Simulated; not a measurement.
Theory: DFT PBE, scalar-relativistic, plane waves, PAW. Settings: cutoff 420 eV, Γ-centred meshes spaced at most about 0.3 Å⁻¹, and about 0.25 Å⁻¹ or finer for metals (2π included), Gaussian smearing. No spin polarisation.

Each guess is relaxed in cell and atoms at zero pressure, on a coarse mesh first where it starts far from rest and then on a converged one. The steps can't lower the symmetry of the start, but it can rise. Energies are static (0 K, no zero-point motion).

Two unrelaxed guesses for Si2F3:

Guess 1.

Space group C2/m (No. 12). a = 5.390 Å, b = 3.114 Å, c = 7.722 Å, α = 90.00°, β = 90.17°, γ = 90.00°
```json
{"atom": "Si", "site": "4i", "symmetry": "m", "x": "0.6669", "y": "0.0000", "z": "0.3104"}
{"atom": "F", "site": "2c", "symmetry": "2/m", "x": "0.0000", "y": "0.0000", "z": "0.5000"}
{"atom": "F", "site": "4i", "symmetry": "m", "x": "0.6682", "y": "0.0000", "z": "0.8237"}
```

Guess 2.

Space group P6/mmm (No. 191). a = 3.766 Å, b = 3.766 Å, c = 6.177 Å, α = 90.00°, β = 90.00°, γ = 120.00°
```csv
atom,site,symmetry,x,y,z
Si,2e,6mm,0.0000,0.0000,0.3114
F,3f,mmm,0.5000,0.0000,0.0000
```

Question: Where do they end, and which end is lower?

Answer: Guess 1 ends lower, by 0.97 eV/atom. Guess 1: C2/m at 13.0 Å³/atom → C2/m at 13.3 Å³/atom; Guess 2: P6/mmm at 15.2 Å³/atom → P6/mmm at 18.9 Å³/atom. Counting F atoms around Si (those within 1.25 times the shortest such distance or 1.15 times the sum of covalent radii, 1.27 where that leaves under three; a plus sign parts nearer from farther groups; the shortest distance is added where it exceeds 1.18 times the sum of covalent radii), the end of guess 1 has Si 2+2 and the end of guess 2 has Si 6 from 2.5 Å. The end of guess 2 holds Si–Si pairs (shortest 2.19 Å); in the end of guess 1 the shortest Si–Si distance is 2.65 Å, near bonding range too. End of guess 1. Conventional cell: a = 5.011 Å, b = 2.646 Å, c = 10.077 Å, β = 96.9°. Si has 2 F at 1.96 Å and 2 F at 2.33 Å; F on a site of symmetry 2/m has 4 Si at 2.33 Å and 2 F at 2.65 Å; F on a site of symmetry m is surrounded by 2 Si at 1.96 Å. End of guess 2. Conventional cell: a = 4.586 Å, c = 5.182 Å. Si has 1 Si at 2.19 Å and 6 F at 2.54 Å; around F lie 4 F at 2.29 Å and 4 Si at 2.54 Å (long against the sum of covalent radii).

Ends held by symmetry can be saddle points. Neither end is the lowest form computed: that has space group R-3m (No. 166) and lies 255 meV/atom below the better end. Weakly bound directions are ill-defined at this level, which has no dispersion term (C2/m, P6/mmm), and this can change margins and order among such cells. In C2/m, P6/mmm an odd number of electrons in the primitive cell allows no gap without spin; a larger cell or a magnetic state could open one. A magnetic state wasn't ruled out in cells without spin, among them C2/m, P6/mmm. Some types were kept out of the candidates beforehand, so the set may lack a known form.
